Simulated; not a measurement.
The cell is a computed one, relaxed with DFT PBE, scalar-relativistic, plane waves, PAW, from a structure search; it needn't be the ground state.

```yaml
crystal:
  lattice:
    - [3.54681, 0.00000, 0.00000]
    - [-1.77340, 3.07163, 0.00000]
    - [0.00000, 0.00000, 6.38504]
  atoms:
    - { symbol: Lu, position: [0.33333, 0.66667, 0.25000] }
    - { symbol: Lu, position: [0.66667, 0.33333, 0.75000] }
    - { symbol: H, position: [0.00000, 0.00000, 0.25000] }
    - { symbol: H, position: [0.33333, 0.66667, 0.59234] }
    - { symbol: H, position: [0.33333, 0.66667, 0.90766] }
    - { symbol: H, position: [0.00000, 0.00000, 0.75000] }
    - { symbol: H, position: [0.66667, 0.33333, 0.40766] }
    - { symbol: H, position: [0.66667, 0.33333, 0.09234] }
```

Kinematic powder pattern with Cu Kα radiation (1.5418 Å), neutral-atom form factors and the Lorentz–polarisation factor, no thermal motion; peaks from 8° to 90° over 1 % of the strongest.

Question: List the peaks.

Answer: The strongest line lies at 32.34°.

```csv
2θ (°),d (Å),I (%)
27.95,3.192,33
29.07,3.072,22
32.34,2.768,100
40.77,2.213,18
51.53,1.773,19
52.29,1.749,27
57.76,1.596,4.4
59.64,1.550,24
60.26,1.536,2.9
62.17,1.493,16
65.95,1.416,4.3
67.70,1.384,4.0
76.49,1.245,8.8
81.05,1.186,10
81.66,1.179,7.4
83.22,1.161,2.4
84.90,1.142,14
88.31,1.107,2.1
89.91,1.091,4.0
```

One of the runs behind this, the PBE cell relaxation (8 atoms in its input), took 28 s of wall time on one thread of AMD EPYC 9R45 (Zen 5), with a peak memory of 0.47 GiB. Command: `dft run input.yaml --threads 1 --pin off --max-ram 2560MiB --backend cpu --events-out ev --progress --plain --runs-dir out`. The host was shared with other jobs. The program was a development build.
